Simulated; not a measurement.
Two states of NiPdO4

```
CELL_PARAMETERS angstrom
-2.60636 0.00529 2.62494
2.58805 0.00556 2.60663
0.00027 5.22095 0.01084
ATOMIC_POSITIONS crystal
Pd 0.00454 0.97859 0.00381
Ni 0.50834 0.50037 0.50121
O 0.99007 0.48216 0.24774
O 0.48873 0.97681 0.74221
O 0.00642 0.50487 0.74011
O 0.51731 0.00123 0.26761
```

Level: PBE, with U = 2.7 eV and J = 0.5 eV on Ni d (all-electron-ortho-atomic projectors); 420 eV; 5×5×4 Γ-centred mesh; tetrahedron occupations; fixed geometry. The cell carries a charge of -2 e on a uniform background.

State A: no moments (no spin polarisation). State B: Ni2 up (collinear spin).

Q: Which state is lower, and how do they differ?

A: State B is lower by 111.0 meV an atom at zero smearing.

| state | free energy (meV/atom) | largest moment in a small sphere (μB) | net moment (μB/cell) | gap on mesh (eV) | pressure (GPa) | largest force (eV/Å) |
| --- | --- | --- | --- | --- | --- | --- |
| A | 111.0 | 0.00 | 0.00 | metal | n/a | 0.38 |
| B | 0.0 | 1.52 | 2.36 | metal | n/a | 0.55 |

Origin: a cell with a point defect, so it need not be a known compound. Caveats: empty levels are not fully converged; another magnetic order, which this cell may not hold, can open a gap; the k mesh is coarse if the cell is a metal; charged cell with a uniform background; forces and stress under tetrahedra may miss the slope of the energy.

Cost: of two timed runs behind this (inputs of 6 atoms), the shorter needed 35 s of wall time and the longer 60 s, on one thread (processor not recorded). The program was a development build.
